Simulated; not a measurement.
All numbers below come from DFT PBE, scalar-relativistic, plane waves, PAW. Cutoff 420 eV, Γ-centred meshes of about 0.25 Å⁻¹ or finer for metals and 0.3 Å⁻¹ for insulators (2π included), Gaussian smearing. No spin polarisation.

All energies are static (0 K, no zero-point motion).

Two relaxed structures of Cs3InO2:

A.

```
Cs In O
1.0
    -3.26686    4.74484    3.58981
     3.26686   -4.74484    3.58981
     3.26686    4.74484   -3.58981
Cs In O
3 1 2
Cartesian
  0.0000 4.7448 2.6745
  3.2669 2.3455 2.4903
  3.2669 -2.3455 2.4903
  0.0000 0.0000 2.6451
  0.0000 0.0000 0.6183
  0.0000 4.7448 0.1141
```

B.

```
Cs In O
1.0
    -3.18506    3.18506    5.22113
     3.18506   -3.18506    5.22113
     3.18506    3.18506   -5.22113
Cs In O
3 1 2
Direct
  0.75000 0.25000 0.50000
  0.25000 0.75000 0.50000
  0.00000 0.00000 0.00000
  0.50000 0.50000 0.00000
  0.70368 0.70368 0.00000
  0.29632 0.29632 0.00000
```

Task: Which would you expect to be lower, and how large is the difference?

Result: A is lower, by 11 meV/atom. A has space group Imm2 (No. 44), 37.1 Å³/atom and a gap of 0.57 eV on its mesh; B has space group I4/mmm (No. 139), 35.3 Å³/atom and no gap. Counting O atoms around Cs and In (those within 1.25 times the shortest such distance or 1.15 times the sum of covalent radii; a plus sign parts nearer from farther groups; a slash parts the counts of unlike sites), A has Cs 1/1+1, In 1 and B has Cs 2/4, In 2. The lower one is the more open, so pressure narrows the difference. Both come from trial cells of a structure search, whose lowest cell (Pm, 35.3 Å³/atom) lies 162 meV/atom below the lower of the two.

For metals, differences of a few meV/atom aren't resolved. Kohn–Sham gaps at this level usually fall short of measured ones. A magnetic state wasn't ruled out in cells without spin, among them I4/mmm. Trial moments fell under 0.15 μB along the way in I4/mmm; another start might hold them. Cells relaxed within their symmetry can be saddle points. Some types were kept out of the candidates beforehand, so the set may lack a known form.

Wall time of the runs, where recorded: PBE single point (2 runs, 6 atoms), 33 to 34 s each on one thread; PBE cell relaxation (3 runs, 6 to 12 atoms), 2.2 to 13 min each on 1 to 4 threads. They ran on AMD EPYC 7R43 (Zen 3). Launch command of the longest: `dft run input.yaml --threads 1 --pin off --max-ram 2560MiB --backend cpu --events-out ev --progress --plain --runs-dir out`. This isn't a like-for-like benchmark. The hosts were shared, so the times are rough. The program was a development build.
